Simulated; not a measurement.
## Na started on a Zn site in zincblende ZnS, 64 atoms, charge −1

Computed with DFT, PBEsol, PAW, plane waves.

Command:

```sh
dft run in.yaml --threads 8 --pin off --max-ram 118750MiB --runs-dir r --events-out ev --progress --plain --backend cuda --devices 0, --max-vram 170GiB
```

The input less its lattice and atoms:

```yaml
crystal:
  symmetry: { detect: false }
kpoints:
  mp_grid: { grid: [1, 1, 1], shift: [0.25, 0.25, 0.25] }
hamiltonian:
  xc: pbesol
total_charge: -1
scf:
  occupations: { method: fermi_dirac, width: 0.01 }
relax:
  f_tol: 0.03
  max_steps: 80
  escape_saddle: false
  adjacent_minimum: "off"
output:
  forces: true
  eigenvalues: true
  populations: true
  charged_corrections: { epsilon: 8.3 }
```

Start:

```xyz
64
Lattice="10.7125 0.0000 0.0000 0.0000 10.7125 0.0000 0.0000 0.0000 10.7125" Properties=species:S:1:pos:R:3 pbc="T T T"
Zn   10.6959    0.0035    0.0195
Zn   10.7119   10.7119    5.3293
Zn    0.0076    5.3666    0.0019
Zn   10.7114    5.3525    5.3448
Zn    5.3818    0.0240   10.6813
Zn    5.3824    0.0090    5.3852
Zn    5.3571    5.4067   10.7056
Zn    2.6515    2.6650    0.0388
Zn    2.6939    2.6952    5.3446
Zn    2.6622    7.9935    0.0135
Zn    2.6864    8.0085    5.3389
Zn    8.0413    2.7308   10.7018
Zn    8.0250    2.7123    5.3533
Zn    8.0384    8.0546   10.7056
Zn    8.0162    8.0346    5.3577
Zn    2.6807    0.0413    2.7027
Zn    2.6868   10.6920    8.0232
Zn    2.6889    5.3675    2.7151
Zn    2.6734    5.3638    8.0365
Zn    8.0548    0.0199    2.7057
Zn    8.0307   10.6781    8.0432
Zn    8.0440    5.3727    2.6713
Zn    8.0319    5.3744    8.0515
Zn    0.0059    2.6598    2.6794
Zn    0.0053    2.6983    8.0335
Zn    0.0198    8.0454    2.6285
Zn   10.7099    8.0287    8.0101
Zn    5.3343    2.6790    2.6666
Zn    5.3583    2.6925    8.0579
Zn    5.3636    8.0033    2.7202
Zn    5.3807    8.0300    7.9875
Na    5.3778    5.3347    5.3511
S     1.3427    1.3280    1.3379
S     1.3398    1.3241    6.7440
S     1.3502    6.7061    1.3409
S     1.3618    6.6809    6.7098
S     6.7013    1.3506    1.3570
S     6.6656    1.3504    6.6924
S     6.6835    6.6761    1.3526
S     6.6828    6.7020    6.7004
S     4.0028    4.0351    1.3200
S     4.0432    4.0272    6.6921
S     4.0449    9.3566    1.3478
S     4.0202    9.4013    6.6970
S     9.3762    3.9889    1.3135
S     9.3726    4.0237    6.6563
S     9.3373    9.3756    1.3517
S     9.3779    9.3668    6.6834
S     4.0164    1.3513    4.0223
S     4.0228    1.3262    9.3967
S     4.0118    6.6508    4.0243
S     3.9938    6.7294    9.4013
S     9.3778    1.3249    3.9787
S     9.3889    1.3521    9.3709
S     9.3809    6.6941    3.9991
S     9.3618    6.7215    9.3657
S     1.3293    4.0405    4.0469
S     1.3303    4.0281    9.3755
S     1.3214    9.3725    3.9941
S     1.3605    9.3828    9.4126
S     6.7045    4.0356    4.0485
S     6.6750    4.0018    9.4163
S     6.6970    9.3866    3.9970
S     6.7234    9.3628    9.3508
```

Steps:

| step | energy less the first (eV) | largest force component (eV/Å) |
| --- | --- | --- |
| start | 0.000 | 1.790 |
| 1 | -0.922 | 0.799 |
| 2 | -1.155 | 0.473 |
| 3 | -1.215 | 0.033 |
| 4 | -1.215 | 0.033 |
| 5 | -1.217 | 0.012 |

A structure on the way, about -1.16 eV from the start:

```
Zn Na S
1.0
    10.71254    0.00000    0.00000
     0.00000   10.71254    0.00000
     0.00000    0.00000   10.71254
Zn Na S
31 1 32
Cartesian
  0.0041 0.0049 0.0028
  10.7122 0.0037 5.3643
  0.0035 5.3654 0.0004
  10.7098 5.3642 5.3633
  5.3545 0.0056 0.0091
  5.3553 0.0091 5.3628
  5.3556 5.3665 0.0066
  2.6809 2.6864 0.0017
  2.6629 2.6766 5.3830
  2.6844 8.0406 0.0027
  2.6490 8.0723 5.3412
  8.0373 2.6919 0.0080
  8.0623 2.6617 5.3501
  8.0375 8.0382 0.0159
  8.0313 8.0418 5.3951
  2.6764 0.0024 2.6767
  2.6875 0.0101 8.0366
  2.6623 5.3888 2.6772
  2.6789 5.3447 8.0415
  8.0314 10.7104 2.6927
  8.0435 0.0167 8.0418
  8.0424 5.3499 2.6789
  8.0390 5.3951 8.0526
  0.0013 2.6864 2.6809
  0.0032 2.6878 8.0371
  10.7044 8.0338 2.6824
  0.0068 8.0392 8.0341
  5.3708 2.6511 2.6465
  5.3337 2.6962 8.0392
  5.3295 8.0320 2.6994
  5.3847 8.0873 8.0862
  5.4157 5.2271 5.2568
  1.3379 1.3442 1.3353
  1.3166 1.3188 6.7030
  1.3177 6.7100 1.3141
  1.3464 6.6981 6.6925
  6.7128 1.3099 1.3097
  6.6977 1.3443 6.7033
  6.6940 6.7030 1.3501
  6.7967 6.8263 6.8318
  4.0109 4.0212 1.3381
  3.8975 3.9093 6.8032
  4.0151 9.3902 1.3230
  4.0180 9.3703 6.6974
  9.4004 4.0236 1.3159
  9.3689 4.0233 6.7041
  9.3749 9.3812 1.3413
  9.3912 9.3963 6.7044
  4.0082 1.3364 4.0108
  4.0159 1.3256 9.3921
  3.8804 6.8220 3.9134
  4.0190 6.7021 9.3666
  9.4028 1.3145 4.0095
  9.3785 1.3493 9.3781
  9.3634 6.7024 4.0222
  9.3964 6.7128 9.3952
  1.3365 4.0194 4.0159
  1.3212 4.0179 9.3912
  1.3060 9.4016 4.0017
  1.3431 9.3787 9.3705
  6.8674 3.8377 3.8445
  6.6967 4.0244 9.3719
  6.6922 9.3646 4.0248
  6.7191 9.4124 9.4097
```

End:

```
Zn Na S
1.0
    10.71254    0.00000    0.00000
     0.00000   10.71254    0.00000
     0.00000    0.00000   10.71254
Zn Na S
31 1 32
Direct
  0.00026 0.00041 0.00028
  0.00019 0.00022 0.50018
  0.00017 0.50026 0.00007
  0.00025 0.50048 0.50035
  0.50024 0.00022 0.00006
  0.50030 0.00067 0.50036
  0.50030 0.50050 0.00046
  0.25046 0.25065 0.00050
  0.24839 0.24868 0.50224
  0.25027 0.75044 0.00041
  0.24864 0.75241 0.49862
  0.75027 0.25045 0.00034
  0.75234 0.24865 0.49851
  0.75007 0.75029 0.00022
  0.75176 0.75204 0.50200
  0.25044 0.00067 0.25050
  0.25028 0.00063 0.75028
  0.24839 0.50239 0.24853
  0.24868 0.49879 0.75216
  0.75025 0.00050 0.25032
  0.75008 0.00038 0.75014
  0.75224 0.49869 0.24857
  0.75178 0.50215 0.75188
  0.00045 0.25058 0.25042
  0.00033 0.25049 0.75023
  0.00031 0.75040 0.25035
  0.00011 0.75033 0.75018
  0.50223 0.24854 0.24835
  0.49849 0.24878 0.75233
  0.49848 0.75249 0.24863
  0.50189 0.75195 0.75172
  0.49947 0.49963 0.49948
  0.12498 0.12514 0.12492
  0.12275 0.12283 0.62582
  0.12272 0.62603 0.12265
  0.12520 0.62556 0.62536
  0.62590 0.12281 0.12264
  0.62540 0.12541 0.62545
  0.62535 0.62562 0.12525
  0.63633 0.63641 0.63629
  0.37478 0.37503 0.12522
  0.36342 0.36353 0.63700
  0.37426 0.87749 0.12284
  0.37471 0.87529 0.62537
  0.87733 0.37447 0.12287
  0.87513 0.37487 0.62545
  0.87510 0.87524 0.12486
  0.87707 0.87721 0.62577
  0.37478 0.12540 0.37480
  0.37429 0.12300 0.87731
  0.36341 0.63717 0.36341
  0.37471 0.62557 0.87512
  0.87740 0.12297 0.37425
  0.87513 0.12505 0.87506
  0.87512 0.62560 0.37472
  0.87710 0.62596 0.87706
  0.12517 0.37499 0.37479
  0.12298 0.37443 0.87721
  0.12295 0.87739 0.37419
  0.12494 0.87522 0.87501
  0.63715 0.36340 0.36332
  0.62540 0.37490 0.87516
  0.62536 0.87531 0.37473
  0.62586 0.87711 0.87694
```

The run converged.

Time: 4.7 s of wall time on one NVIDIA GB200 with 8 processor threads, on a host shared with other runs; peak host memory 1.9 GiB.

(1) How much energy did the relaxation gain, and which atom moved most?

The one k point has no symmetry partners, which can distort the end along one axis.

## Answers

(1) 1.22 eV in 5 steps, from a start with small random displacements; atom 51 (S) moved 0.25 Å, the median atom 0.04 Å (drift of the whole cell removed).
